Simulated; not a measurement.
Theory: DFT PBE, scalar-relativistic, plane waves, PAW. Cutoff 420 eV, Γ-centred meshes of about 0.25 Å⁻¹ or finer for metals and 0.3 Å⁻¹ for insulators (2π included), Gaussian smearing. No spin polarisation.

Structures of Sn₅H, relaxed with PBE:

A.

Space group I4/mmm (No. 139). a = 3.389 Å, b = 3.389 Å, c = 24.989 Å, α = 90.00°, β = 90.00°, γ = 90.00°
| atom | site | symmetry | x | y | z |
| --- | --- | --- | --- | --- | --- |
| Sn | 2a | 4/mmm | 0.0000 | 0.0000 | 0.0000 |
| Sn | 4e | 4mm | 0.0000 | 0.0000 | 0.3968 |
| Sn | 4e | 4mm | 0.0000 | 0.0000 | 0.2018 |
| H | 2b | 4/mmm | 0.5000 | 0.5000 | 0.0000 |

B.

Space group R-3m:H (No. 166). a = 5.449 Å, b = 5.449 Å, c = 16.848 Å, α = 90.00°, β = 90.00°, γ = 120.00°
```
atom  site  symmetry       x       y       z
  Sn    3a       -3m  0.0000  0.0000  0.0000
  Sn    6c        3m  0.0000  0.0000  0.8168
  Sn    6c        3m  0.6667  0.3333  0.9511
   H    3b       -3m  0.6667  0.3333  0.8333
```

C.

Space group P-3m1 (No. 164). a = 4.710 Å, b = 4.710 Å, c = 20.851 Å, α = 90.00°, β = 90.00°, γ = 120.00°
| atom | site | symmetry | x | y | z |
| --- | --- | --- | --- | --- | --- |
| Sn | 2d | 3m. | 0.6667 | 0.3333 | 0.3872 |
| Sn | 2c | 3m. | 0.0000 | 0.0000 | 0.7934 |
| Sn | 2c | 3m. | 0.0000 | 0.0000 | 0.6560 |
| Sn | 2d | 3m. | 0.6667 | 0.3333 | 0.8392 |
| Sn | 2d | 3m. | 0.3333 | 0.6667 | 0.0229 |
| H | 2d | 3m. | 0.6667 | 0.3333 | 0.4709 |

With PBE the energies per atom relative to A are: B −24 meV, C −144 meV.

Question: Does r2SCAN, as single points on these cells at 500 eV, keep the order?

Answer: The order stays C < B < A.

| cell | group | coarse PBE screen (meV/atom, to 10) | PBE, fine mesh (meV/atom) | r2SCAN at the PBE cell (meV/atom) | r2SCAN pressure (GPa) | gap PBE (eV) | gap r2SCAN (eV) |
| --- | --- | --- | --- | --- | --- | --- | --- |
| A | I4/mmm | 0 | 0 | 0 | -1.2 | 0.00 | 0.00 |
| B | R-3m | 10 | -24 | -69 | -1.3 | 0.00 | 0.00 |
| C | P-3m1 | -90 | -144 | -311 | -1.5 | 0.09 | 0.00 |

Energies count from A, gaps are read on the mesh, and pressure is positive in compression.

Even the lowest cell shown lies +0.08 eV/atom against the elements' standard structures at this level. For metals, differences of a few meV/atom aren't resolved. No dispersion correction is applied, so the spacing and binding between layers, chains or molecules are poorly described (P-3m1), and this can change margins and order among such cells. Kohn–Sham gaps at this level usually fall short of measured ones. With hydrogen, zero-point motion can shift such differences by 10 meV/atom or more. Small gaps are read on the mesh alone, and bands can cross between its points. With atoms moved at random, C came back. A and B had no clear such test and can be saddle points.

Wall-clock times with 6 to 12 atoms in the input, where recorded: r2SCAN single point (3 runs), 24 s to 3 min each; PBE cell relaxation (3 runs), 47 s to 8.3 min each. They ran on one thread of Arm Neoverse V2. Launch command: `dft run input.yaml --threads 1 --pin off --max-ram 2560MiB --backend cpu --events-out ev --progress --plain --runs-dir out`. This isn't a like-for-like benchmark. The hosts were shared, and the program was a development build.
